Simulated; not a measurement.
# Formation energy of CaC2-type AcC2

Computed with an electronic-structure code (plane waves, PAW, 600 eV cutoff): PBEsol, scalar-relativistic, no spin polarisation, Γ-centred 12×12×12 mesh, 0.05 eV Gaussian smearing. The datasets are the program's generated set soft_2.

The cell came from substitution into a structure type; whether the compound takes it is for experiment to say.

The structure is tetragonal, space group I4/mmm (No. 139). Conventional cell: a = 4.038 Å, b = 4.038 Å, c = 6.752 Å, α = 90.00°, β = 90.00°, γ = 90.00°. Around Ac (site symmetry 4/mmm) lie 10 C at 2.73 to 2.93 Å. C (site symmetry 4mm) has 1 C at 1.29 Å as nearest neighbours. (Shells end 15 % past the nearest neighbour.)

The elements were computed in their standard states with the same datasets, cutoff and functional (metals past bismuth relaxed, though not below 94.5 % of their measured volumes, the rest of the way estimated from pressure and bulk modulus). Absolute energies hang on the potentials; compare differences alone.

Energy of the relaxed cell (3 atoms, smearing extrapolated to zero): -16351.912 eV. Elements, in eV/atom: Ac -15858.377, C -246.695.

What is the formation energy?

[-16351.912 − (1 × -15858.377 + 2 × -246.695)] / 3 = -0.05 eV/atom, or -5 kJ per mole of atoms.

The value is for 0 K, without zero-point energy. A negative value shows stability against the elements alone, not against other compounds or structures.

With 29 valence electrons in the calculation's cell and no magnetic order, the bands, two electrons each, can't all be full or empty: band theory demands a metal.

Scalar-relativistic only: spin–orbit splittings of the heavy atoms' levels are missing. Spin polarisation wasn't tried.

Wall-clock times with 3 atoms in the input, where recorded: PBEsol single point, 24 s; PBEsol fixed-volume relaxation (4 runs), 23 to 36 s each. They ran on 4 threads of Intel Xeon Platinum 8259CL (Skylake/Cascade Lake), where recorded. Launch command of the longest: `dft run input.yaml --threads 4 --pin off --max-ram 4096MiB --backend cpu --events-out ev --progress --plain --runs-dir out`. The times give a sense of scale, and aren't a controlled comparison. Some hosts were shared, and the program was a development build.
